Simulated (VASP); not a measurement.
# W: spin susceptibility from a Zeeman field

W, Fm-3m (no. 225), 1 atom in the cell. LDA, Zeeman field on the spins; PAW potentials W_sv (LDA set).

BEXT (eV): 0.005.

## Input

INCAR.step1:
```
SYSTEM = W
PREC     = Accurate       ! precision mode
ENCUT    = 600            ! plane-wave cutoff, eV
EDIFF    = 1E-8           ! SCF threshold, eV
NELM     = 200            ! most SCF steps
ALGO     = Normal         ! electronic algorithm
ISMEAR   = -5             ! smearing method
SIGMA    = 0.1            ! smearing width, eV
LREAL    = .False.        ! projectors in reciprocal space
LASPH    = .True.         ! aspherical terms in the spheres
LMAXMIX  = 4              ! l up to which the mixer works
LORBIT   = 11             ! projections on sites
LWAVE    = .False.        ! write WAVECAR
LCHARG   = .True.         ! write CHGCAR
GGA      = CA             ! functional
VOSKOWN  = 1            
ISPIN    = 2              ! spin polarisation
MAGMOM   = 1*0            ! initial moments
NBANDS   = 14             ! bands
```

INCAR.step2, as INCAR.step1 but for:
```
- LCHARG = .True.
+ LCHARG = .False.
+ BEXT = -0.005
+ ICHARG = 11
```

INCAR.step3, as INCAR.step2 but for:
```
- BEXT = -0.005
+ BEXT = 0.005
```

INCAR.step4, as INCAR.step3 but for:
```
- BEXT = 0.005
- ICHARG = 11
+ BEXT = -0.005
+ ICHARG = 1
```

INCAR.step5, as INCAR.step4 but for:
```
- BEXT = -0.005
+ BEXT = 0.005
```

KPOINTS:
```
Automatic mesh
0
Gamma
  34 34 34
  0 0 0
```

POSCAR:
```
W
1.0
    0.0000000000      2.0300000000      2.0300000000
    2.0300000000      0.0000000000      2.0300000000
    2.0300000000      2.0300000000      0.0000000000
W
1
Direct
    0.0000000000      0.0000000000      0.0000000000
```

Commands (each step's output is kept before the next begins):
```
cat potpaw_LDA.64/W_sv/POTCAR > POTCAR
cp INCAR.step1 INCAR
mpirun -np 4 vasp_std > vasp.out
cp INCAR.step2 INCAR
mpirun -np 4 vasp_std > vasp.out
cp INCAR.step3 INCAR
mpirun -np 4 vasp_std > vasp.out
cp INCAR.step4 INCAR
mpirun -np 4 vasp_std > vasp.out
cp INCAR.step5 INCAR
mpirun -np 4 vasp_std > vasp.out
```

## Result

- Spin response (muB per atom per eV): 2.38
- Stoner enhancement: 1.66
- Spin susceptibility (1e-6 emu per mole of atoms): 77

Spin moment in the field:

| BEXT (eV) | Density fixed (muB) | Density relaxed (muB) |
|---|---|---|
| -0.005 | 0.0072 | 0.0119 |
| 0.005 | -0.0072 | -0.0119 |

BEXT raises the spin-up levels and lowers the spin-down ones by its value.

Limits: Spin-orbit coupling isn't included.

VASP 6.6.1 took 389 s on 4 cores (Intel Xeon Platinum 8375C @ 2.90GHz (Ice Lake)), a shared host.
